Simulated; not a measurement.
**Si5Mo2 polymorphs, one row open**

The calculation used DFT PBE, scalar-relativistic, plane waves, PAW. Settings: cutoff 420 eV, Γ-centred meshes spaced at most about 0.3 Å⁻¹, and about 0.25 Å⁻¹ or finer for metals (2π included), Gaussian smearing. No spin polarisation.

These are static total energies at zero pressure. Rows are sorted by volume; energies count from the lowest form computed. Coordination counts Si atoms around Mo (those within 1.25 times the shortest such distance or 1.15 times the sum of covalent radii, 1.27 where that leaves under three; a plus sign parts nearer from farther groups; a slash parts the counts of unlike sites).

```csv
row,form,source,atoms,coordination,V (Å³/atom),gap on mesh (eV),ΔE (meV/atom)
1,P6/mmm,invented,7,Mo 6+6,14.1,0,443
2,R-3m,invented,7,Mo 13,14.2,0,402
3,P-3m1,invented,7,Mo 3+6,14.6,0,?
4,I4/mmm,invented,7,Mo 8,15.0,0,378
5,P1,invented,7,Mo 8/9,15.6,0,0
6,C2/m,invented,7,Mo 8,15.6,0,314
7,Amm2,invented,7,Mo 9,15.9,0,289
```

The cell of row 3:

```
Si Mo
1.0
     5.04850    0.00000    0.00000
    -2.52425    4.37213    0.00000
     0.00000    0.00000    4.63500
Si Mo
5 2
Direct
  0.50000 0.00000 0.50000
  0.00000 0.50000 0.50000
  0.50000 0.50000 0.50000
  0.00000 0.00000 0.50000
  0.00000 0.00000 0.00000
  0.33333 0.66667 0.96568
  0.66667 0.33333 0.03432
```

Task: How far above the lowest form does the open row lie?

Result: 0.41 eV/atom, which puts it above row 2 and below row 1. Counting Si atoms around Mo, row 3 has Mo 3+6 and the lowest form (row 5) has Mo 8/9. Row 3 and the lowest form (row 5) both hold Si–Si bonds in all directions.

An observed structure of this formula, if there is one, may be missing.

For metals, differences of a few meV/atom aren't resolved. Cells relaxed within their symmetry can be saddle points. Some structure types and database cells were kept out of the candidates from the start, so a known form may be missing.

The open row belongs to a group of ordered forms far above the P1 cell, and its geometry suggests why. Its Si atoms at mid-height form flat, close-packed triangular sheets, which spread silicon's few valence electrons over many neighbours instead of concentrating them in directional covalent bonds. Mo sits off-centre between these sheets, closer to one than the other, which probably strengthens some Mo d–Si p bonding but doesn't make up for the unfavourable silicon network.

Neither density nor coordination number explains the lead of P1. C2/m has the same listed volume and a similar Mo coordination, yet lies 314 meV/atom higher. The advantage therefore probably comes from bond lengths and angles that low symmetry leaves free to adjust. Among the other forms the energy tends to fall as volume grows, though the open row breaks the order slightly by lying above the denser R-3m.

The ranking doesn't show that P1 would resist decomposition into MoSi2 and silicon, the phases expected at equilibrium for this silicon-rich composition.
